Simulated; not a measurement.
Below is a relaxed structure of Hf₂TiN₃. The cell was found from a structure generator's guess, not taken from experiment.

All numbers below come from DFT PBE, scalar-relativistic, plane waves, PAW. Cutoff 420 eV, Γ-centred mesh, Gaussian smearing, no spin polarisation.

```
Hf Ti N
1.0
    -1.57948    1.57948    6.72400
     1.57948   -1.57948    6.72400
     1.57948    1.57948   -6.72400
Hf Ti N
2 1 3
Cartesian
  0.0000 0.0000 11.3038
  0.0000 0.0000 2.1442
  0.0000 0.0000 6.7240
  0.0000 0.0000 0.0000
  0.0000 0.0000 8.9680
  0.0000 0.0000 4.4800
```

Energies over the elements count from the elements' standard structures at the same level (N₂ as a molecule), with no fitted energy shifts.

Problem. Find its symmetry and describe it.

Solution. I4/mmm (No. 139), with Hf and Ti ordered on rock salt sites. Conventional cell: a = 3.159 Å, c = 13.448 Å. Hf is surrounded by 6 N at 2.14–2.34 Å, 4 Ti at 3.10 Å and 8 Hf at 3.16–3.30 Å; Ti has 6 N at 2.23–2.24 Å and 8 Hf at 3.10 Å; N on a site of symmetry 4/mmm is surrounded by 2 Hf at 2.14 Å and 4 Ti at 2.23 Å; N on a site of symmetry 4mm has 5 Hf at 2.24–2.34 Å and 1 Ti at 2.24 Å.

Problem. What is its formation energy per atom?

Solution. −1.66 eV/atom. It lies below the elements, which doesn't yet make it stable against other compounds or structures.

Problem. Is it a metal?

Solution. Yes, bands cross the Fermi level on the 16×16×16 mesh.

The last run used a 16×16×16 mesh for its 6-atom cell and Gaussian smearing of 0.10 eV. These runs have no spin–orbit coupling, which can matter for Hf. A structure relaxed within its symmetry needn't be a true minimum.

Wall-clock times with 6 atoms in the input, where recorded: PBE single point, 2.1 min; PBE cell relaxation (2 runs), 8.8 to 9.2 min each. They ran on one thread of Intel Xeon at 2.5 GHz (Skylake/Cascade Lake). Launch command: `dft run input.yaml --threads 1 --pin off --max-ram 2560MiB --backend cpu --events-out ev --progress --plain --runs-dir out`. This isn't a like-for-like benchmark. The hosts were shared with other jobs. The program was a development build.
